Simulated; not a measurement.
Levels of theory for Al₃BP₄ (ordering on zincblende)

All numbers come from an electronic-structure code. The cell comes from a prototype generator: it can be a known phase or a hypothetical one. Spin polarisation is off.

The cell is an ordered 8-atom cell of Al₃BP₄ on the zincblende lattice (P-43m); cell and atoms were relaxed with r2SCAN. It is cubic, P-43m (No. 215); conventional cell a = 5.256 Å, 18.15 Å³ an atom. Around B lie 4 P at 2.06 Å; around P lie 1 B at 2.06 Å and 3 Al at 2.35 Å; around Al lie 4 P at 2.35 Å.

```yaml
crystal:
  lattice:
    - [5.25553, 0.00000, 0.00000]
    - [0.00000, 5.25553, 0.00000]
    - [0.00000, 0.00000, 5.25553]
  atoms:
    - { symbol: B, position: [0.00000, 0.00000, 0.00000] }
    - { symbol: P, position: [0.22680, 0.22680, 0.22680] }
    - { symbol: Al, position: [0.50000, 0.50000, 0.00000] }
    - { symbol: P, position: [0.77320, 0.77320, 0.22680] }
    - { symbol: Al, position: [0.50000, 0.00000, 0.50000] }
    - { symbol: P, position: [0.77320, 0.22680, 0.77320] }
    - { symbol: Al, position: [0.00000, 0.50000, 0.50000] }
    - { symbol: P, position: [0.22680, 0.77320, 0.77320] }
```

Relaxed lattice by functional, symmetry kept:
```csv
functional,k mesh,a (Å),volume (Å³/atom)
PBE,6×6×6,5.277,18.37
r2SCAN,4×4×4,5.256,18.15
```

Band edges at fixed r2SCAN geometry:
```tsv
level	k mesh	gap (eV)	kind	edges	least direct gap (eV)
PBE	6×6×6	1.07	indirect	Γ → R	1.31
r2SCAN	6×6×6	1.31	indirect	Γ → R	1.56
HSE06	4×4×4	1.78	indirect	Γ → R	1.99
PBE0	4×4×4	2.45	indirect	Γ → R	2.66
```
PBE: smearing of 0.02 eV; the others have fixed occupations.
Wave cutoffs: 420 eV, 500 eV (r2SCAN).

The HSE06 gap is indirect, 1.78 eV (Γ to R), below the direct gap of 1.99 eV at M–Γ (0.80 of the way from M).

r2SCAN covers 34 % of the step from PBE to HSE06, while HSE06 needs about 9 times r2SCAN's rough cost (on a coarser mesh). Among these functionals the gap stays indirect.

r2SCAN (ground state on 4×4×4): The electronic dielectric tensor ε∞ is 8.33 in all directions. Born charges, averaged over directions: B +1.36, P -1.93, Al +2.12 e.

Run times: 7 timed runs behind this (inputs of 8 atoms) needed 4.8 to 62 s of wall time each (median 25 s), on 4 threads of AMD EPYC 7571 or Arm Neoverse V1. Among them: PBE band structure, 4.8 s; r2SCAN single point, 6.7 s; r2SCAN relaxation, 8.6 s; PBE relaxation, 25 s; PBE0 single point, 60 s; HSE06 single point, 62 s. Launch command: `dft run input.yaml --threads 4 --pin off --max-ram 6451MiB --backend cpu --events-out ev --progress --plain --runs-dir out`. The times give a sense of scale, and aren't a controlled comparison. The hosts were shared with other jobs. The program was a development build.
